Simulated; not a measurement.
**MoBr₂: reading a single point**

```
Mo Br
1.0
     6.44358    0.00000    0.00000
     0.00000    7.14467    0.00000
     0.00000    0.00000    3.76217
Mo Br
2 4
Direct
  0.00000 0.00000 0.00000
  0.50000 0.50000 0.50000
  0.27800 0.36200 0.00000
  0.72200 0.63800 0.00000
  0.77800 0.13800 0.50000
  0.22200 0.86200 0.50000
```

The numbers come from plane-wave PAW DFT: PBE, no spin polarisation, 420 eV, 5×5×9 Γ-centred k points, fermi-dirac occupations (width 0.0422 eV). Nothing was relaxed.

Question: Metal or insulator?

Answer: It is a metal, with about 15 states/eV a cell as the mean within 0.25 eV of the Fermi level, mostly Mo d (87 %).

Question: What is the formation energy?

Answer: 0.33 eV an atom against the elements' usual phases (free molecules for gases, crystals otherwise, with no correction for O₂ or N₂), so at this geometry it isn't bound against them. Relaxing would lower it.

Question: Is the cell too large or too small?

Answer: The pressure is -3.1 GPa (compression positive), so with the atoms held at these fractions the cell would first shrink; the forces are large, so a full relaxation may end otherwise. The principal stresses -4.8, -2.7, -1.8 GPa differ, so its shape would change too.

Question: What do density and ELF say about some of the short contacts?

Answer: Mo–Br at 2.56 Å: least valence density 0.42 e/Å³ and ELF 0.22 there. Both are smooth PAW fields, read partly inside the augmentation spheres.

Question: How is the charge shared?

Answer: Bader charges in e: Mo +1.02, Br -0.51. In the mean Mo gives up most and Br takes most.

Question: Which atom feels the largest force, and which way?

Answer: The largest is on Br4 (and as large on other atoms): 0.80 eV/Å, components (0.56, 0.57, 0.00). It makes 132° with the line to a nearest neighbour, Mo2 at 2.56 Å.

Origin: a known structure type with other elements, at an estimated volume, so it need not be a known compound. Caveats: many states at the Fermi level without spin polarisation, so a magnetic state may lie lower.

The run behind this (6 atoms in its input) took 61 s on one thread (processor not recorded). The program was a development build.
